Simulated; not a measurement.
# RaS (rocksalt): how the settings move a single-point run

Aim: see which settings change the result for RaS (rocksalt), by how much, and at what cost.

Method: reference: DFT r2SCAN, scalar-relativistic, plane waves, PAW.

1 further run of the same task is left out (it didn't finish).

## (1) The starting structure

It takes space group Fm-3m (No. 225, cubic). The conventional cell has a = 6.622 Å, b = 6.622 Å, c = 6.622 Å, α = 90.00°, β = 90.00°, γ = 90.00°. Around Ra (site symmetry m-3m) lie 6 S at 3.31 Å. S (site symmetry m-3m) is surrounded by 6 Ra at 3.31 Å.

As a file:

```cif
data_structure
_symmetry_space_group_name_H-M 'Fm-3m'
_symmetry_Int_Tables_number 225
_cell_length_a 6.6223
_cell_length_b 6.6223
_cell_length_c 6.6223
_cell_angle_alpha 90.000
_cell_angle_beta 90.000
_cell_angle_gamma 90.000
_cell_volume 290.43
loop_
_atom_site_label
_atom_site_type_symbol
_atom_site_symmetry_multiplicity
_atom_site_Wyckoff_symbol
_atom_site_fract_x
_atom_site_fract_y
_atom_site_fract_z
_atom_site_occupancy
Ra1 Ra 4 b 0.50000 0.00000 0.00000 1
S1 S 4 a 0.00000 0.00000 0.00000 1
```

## (2) Reference

input.yaml

```yaml
crystal:
  lattice:
    - [0.0, 3.311170473, 3.311170473]
    - [3.311170473, 0.0, 3.311170473]
    - [3.311170473, 3.311170473, 0.0]
  atoms:
    - { symbol: Ra, position: [0.5, 0.5, 0.5] }
    - { symbol: S, position: [0.0, 0.0, 0.0] }
basis:
  ecutwfc: 600
  ecutrho_ratio: 5
kpoints:
  mp_grid: { grid: [6, 6, 6] }
hamiltonian:
  xc: r2scan
scf:
  occupations: { method: gaussian, width: 0.05 }
output:
  forces: true
  stress: true
  eigenvalues: true
```

Launch:

```bash
> dft run input.yaml --threads 2 --pin off --max-ram 3072MiB --backend cpu --events-out ev --progress --plain --runs-dir out
```

## (3) Changing settings: symmetry.detect false

input.yaml, as its differences from that of step 2:

```diff
@@ -8,2 +8,3 @@
     - { symbol: S, position: [0.0, 0.0, 0.0] }
+  symmetry: { detect: false }
 basis:
@@ -20,2 +21 @@
   stress: true
-  eigenvalues: true
```

## (4) Changing settings: preconditioner resta, chi_scale 0.3

input.yaml, as its differences from that of step 2:

```diff
@@ -17,2 +17,4 @@
   occupations: { method: gaussian, width: 0.05 }
+  mixing: { preconditioner: resta }
+  initial_density: { chi_scale: 0.3 }
 output:
@@ -20,2 +22 @@
   stress: true
-  eigenvalues: true
```

## (5) Changed: occupations.method cold, occupations.width 0.1, accuracy low

input.yaml, as its differences from that of step 2:

```diff
@@ -16,3 +16,3 @@
 scf:
-  occupations: { method: gaussian, width: 0.05 }
+  occupations: { method: cold, width: 0.1 }
 output:
@@ -20,2 +20,2 @@
   stress: true
-  eigenvalues: true
+accuracy: low
```

## (6) Changed: lower_state_search light

input.yaml, as its differences from that of step 2:

```diff
@@ -17,2 +17,3 @@
   occupations: { method: gaussian, width: 0.05 }
+  lower_state_search: light
 output:
@@ -20,2 +21,5 @@
   stress: true
-  eigenvalues: true
+  write_density: true
+  write_potential: true
+  elf: true
+  volumetric_format: npy
```

**Question.** What will these runs give? Wanted: for each run, ending; energy change; pressure; gap; force.

The runs gave:

```tsv
run	ending	energy change	pressure (GPa)	gap (eV)	force (eV/Å)	cycles	time
reference	converged	0	0.0	2.78	0.00	7	3.1 s
1: symmetry.detect false	converged	0.0 meV/atom	0.0	2.78	0.00	7	19 s
2: preconditioner resta, chi_scale 0.3	converged	0.0 meV/atom	0.0	2.78	0.00	8	3 s
3: occupations.method cold, occupations.width 0.1, accuracy low	converged	0.0 meV/atom (σ→0)	0.0	2.78	0.00	7	2.4 s
4: lower_state_search light	converged	0.0 meV/atom	0.0	2.78	0.00	7	3.6 s
```

Times don't compare one to one where runs were asked for different outputs or read a saved state (see the inputs); cycles may leave out searches for a lower state.

Residual by cycle in the longest SCF loop of each run; runs are numbered as in the table. The quantity is the density residual dr2, in eV.

```tsv
cycle	reference	run 1	run 2	run 3	run 4
1	0.578	0.578	23.9	0.578	0.578
2	0.0999	0.0999	1.07	0.0999	0.0999
3	0.0194	0.0194	0.24	0.0194	0.0194
4	4.8e-4	4.8e-4	0.0114	4.8e-4	4.8e-4
5	1.3e-5	1.3e-5	4.9e-4	1.3e-5	1.3e-5
6	1.5e-7	1.5e-7	1.2e-5	1.5e-7	1.5e-7
7	6.0e-9	6.0e-9	2.4e-7	6.0e-9	6.0e-9
8	-	-	9.5e-9	-	-
```

**Reading.** Of the converged runs whose energies compare with the reference's, none moves it noticeably. The gap of the reference lacks spin-orbit coupling, though the cell holds Ra.

The gaps are Kohn-Sham values of a semilocal functional, not quasiparticle or optical gaps. Such gaps usually fall short of the measured ones.

Timing: 5 timed runs behind this (inputs of 2 atoms) needed 2.4 to 19 s of wall time each (median 3.1 s), on 2 threads of AMD EPYC 7R43 (Zen 3). Among them: r2SCAN single point, 3.1 s. The hosts were shared, and the program was a development build.
